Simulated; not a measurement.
These are results of DFT PBE, scalar-relativistic, plane waves, PAW, not measurements. All cells share a 420 eV cutoff and Γ-centred k meshes spaced at most about 0.3 Å⁻¹ (about 0.25 or finer for metals, 2π included). Spin is collinear in cells that carry moments; the others ran without spin or lost their moments.

All energies are static (0 K, no zero-point motion).

Compare these two cells of Li4TaO, each relaxed at this level.

A. (no moments)

Space group P6/mmm (No. 191). a = 3.210 Å, b = 3.210 Å, c = 7.325 Å, α = 90.00°, β = 90.00°, γ = 120.00°
```
atom  site  symmetry       x       y       z
  Li    4h       3m.  0.6667  0.3333  0.3334
  Ta    1a     6/mmm  0.0000  0.0000  0.0000
   O    1b     6/mmm  0.0000  0.0000  0.5000
```

B. (parallel moments up to 0.7 μB)

Space group P4/mmm (No. 123). a = 7.310 Å, b = 7.310 Å, c = 3.929 Å, α = 90.00°, β = 90.00°, γ = 90.00°
| atom | site | symmetry | x | y | z |
| --- | --- | --- | --- | --- | --- |
| Li | 4n | m2m. | 0.7963 | 0.5000 | 0.0000 |
| Ta | 1d | 4/mmm | 0.5000 | 0.5000 | 0.5000 |
| O | 1c | 4/mmm | 0.5000 | 0.5000 | 0.0000 |

Question: Which is lower in energy, and by how much?

Answer: A is lower, by 127 meV/atom. A has space group P6/mmm (No. 191), 10.9 Å³/atom and no gap on its mesh; B has space group P4/mmm (No. 123), 35.0 Å³/atom and no gap. Counting Li or Ta atoms around O (for each partner element, those within 1.25 times its shortest distance or 1.15 times the sum of covalent radii, where it is the nearest in units of that sum or under 1.3; a plus sign parts groups by distance over the sum of covalent radii), A has O 12 and B has O 2+4. Their magnetic states differ too. The denser one is the lower, and pressure would at first widen the difference. Both come from invented guesses. The lowest form computed isn't among them: it has space group P4/mmm (No. 123), 15.7 Å³/atom and lies 0.32 eV/atom below the best shown.

These runs have no spin–orbit coupling, which can matter for Ta. A magnetic state wasn't ruled out in cells without spin, among them P6/mmm. The magnetic state reached may not be the lowest. Cells relaxed within their symmetry can be saddle points. Some types were kept out of the candidates beforehand, so the set may lack a known form.
